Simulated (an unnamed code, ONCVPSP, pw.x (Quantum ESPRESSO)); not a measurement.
**Cl: does the ONCV potential hold in the solid?**

Cl, optimised norm-conserving Vanderbilt (ONCV), made with ONCVPSP 4.0.1.1 (patched build) (PBE, scalar-relativistic). Core [Ne], reference 3s2 3p5. Waves: 3s: rc 1.20 bohr, ncon 5, nbas 10, qcut 5.3 1/bohr, local; 3p: rc 1.25 bohr, ncon 4, nbas 7, qcut 7.3 1/bohr, 2 projectors, debl 0.8 Ha; d scattering state at 0.35 Ha: rc 1.35 bohr, ncon 3, nbas 6, qcut 6.1 1/bohr, 1 projector. Local part: the s channel. Core correction: none.

Crystal test: fcc Cl in pw.x 7.5, no spin, 13³ k-points, Fermi–Dirac smearing 0.01 Ry, cutoffs 135/540 Ry. The reference is all-electron LAPW (unnamed code) with the same functional, mesh and smearing; V0 and B0 come from Birch–Murnaghan fits to the pressures at five volumes. Errors are pseudo minus all-electron; Δ is the rms difference of the E(V) curves that follow from these fits, minima aligned, over ±6 % about the mean V0. Mesh and smearing are coarse, so the numbers serve the comparison and aren't converged zero-temperature values; the lattice is a test structure that the element need not adopt.

All-electron: a0 = 4.429 Å (V0 = 21.72 Å³/atom), B0 = 26.9 GPa.

How far does the potential miss the all-electron equation of state?

mean pressure error (GPa): -0.03; a0 (Å): 4.427; a0 error (%): -0.03; B0 error (%): +0.5; Δ (meV/atom): 0.1.

| V (Å³/atom) | P all-electron (GPa) | P pseudo (GPa) |
| --- | --- | --- |
| 20.679 | 1.52 | 1.49 |
| 21.223 | 0.66 | 0.64 |
| 21.767 | -0.06 | -0.09 |
| 22.311 | -0.67 | -0.69 |
| 22.855 | -1.19 | -1.22 |

At the middle volume, how do free energy and pressure move when the wave cutoff is lowered (ecutrho kept at four times it)?

```json
{"cutoff (Ry)": "61", "shift of F (meV/atom)": "+12.5", "shift of P (GPa)": "-0.17"}
{"cutoff (Ry)": "81", "shift of F (meV/atom)": "+9.0", "shift of P (GPa)": "-0.02"}
{"cutoff (Ry)": "108", "shift of F (meV/atom)": "+1.8", "shift of P (GPa)": "-0.08"}
```

Input at the middle volume:

```
&control
  calculation='scf', prefix='x', pseudo_dir='./', outdir='./tmp', tstress=.true., disk_io='none'
/
&system
  ibrav=0, nat=1, ntyp=1, ecutwfc=135, ecutrho=540, nbnd=11,
  occupations='smearing', smearing='fd', degauss=0.01
/
&electrons
  conv_thr=1e-09, mixing_beta=0.4, electron_maxstep=70
/
ATOMIC_SPECIES
Cl 1.0 Cl.UPF
CELL_PARAMETERS angstrom
  0.00000000 2.21610089 2.21610089
  2.21610089 0.00000000 2.21610089
  2.21610089 2.21610089 0.00000000
ATOMIC_POSITIONS crystal
Cl 0.0000 0.0000 0.0000
K_POINTS automatic
13 13 13 0 0 0
```

```bash
pw.x < Cl.scf.in > Cl.scf.out
```

Lines of the output:

```
Message from routine setup:
     using ibrav=0 with symmetry is DISCOURAGED, use correct ibrav instead
     lattice parameter (alat)  =       5.9225  a.u.
     unit-cell volume          =     146.8910 (a.u.)^3
     number of electrons       =         7.00
     number of Kohn-Sham states=           11
     kinetic-energy cutoff     =     135.0000  Ry
     charge density cutoff     =     540.0000  Ry
     scf convergence threshold =      1.0E-09
     Exchange-correlation= PBE
     number of k points=    84  Fermi-Dirac smearing, width (Ry)=  0.0100
     iteration #  1     ecut=   135.00 Ry     beta= 0.40
     c_bands:  1 eigenvalues not converged
     c_bands:  1 eigenvalues not converged
     c_bands:  1 eigenvalues not converged
     c_bands:  1 eigenvalues not converged
     c_bands:  1 eigenvalues not converged
     c_bands:  1 eigenvalues not converged
     c_bands:  1 eigenvalues not converged
     c_bands:  1 eigenvalues not converged
     [... 3 repeated lines left out ...]
     total energy              =     -29.90867009 Ry
     estimated scf accuracy    <       0.00017382 Ry
     iteration #  2     ecut=   135.00 Ry     beta= 0.40
     total energy              =     -29.90868750 Ry
     estimated scf accuracy    <       0.00003147 Ry
     iteration #  3     ecut=   135.00 Ry     beta= 0.40
     total energy              =     -29.90869510 Ry
     estimated scf accuracy    <       0.00000136 Ry
     iteration #  4     ecut=   135.00 Ry     beta= 0.40
     total energy              =     -29.90869557 Ry
     estimated scf accuracy    <          4.2E-09 Ry
     iteration #  5     ecut=   135.00 Ry     beta= 0.40
     total energy              =     -29.90869560 Ry
     estimated scf accuracy    <          1.1E-09 Ry
     iteration #  6     ecut=   135.00 Ry     beta= 0.40
     the Fermi energy is     2.8277 ev
!    total energy              =     -29.90869560 Ry
     estimated scf accuracy    <          1.1E-10 Ry
     smearing contrib. (-TS)   =      -0.00832254 Ry
     The total energy is F=E-TS. E is the sum of the following terms:
     one-electron contribution =      -0.97570792 Ry
     hartree contribution      =       3.57494659 Ry
     xc contribution           =      -5.67682080 Ry
     ewald contribution        =     -26.82279093 Ry
     convergence has been achieved in   6 iterations
          total   stress  (Ry/bohr**3)                   (kbar)     P=       -0.89
     Message from routine punch:
     Nothing written, as per user request (disk_io='none')
```

The run at the middle volume (84 k-points, 6 iterations) took about 1.9 min on one core of a shared host (Neoverse-N1, 64 threads, 124 GiB, load 52).
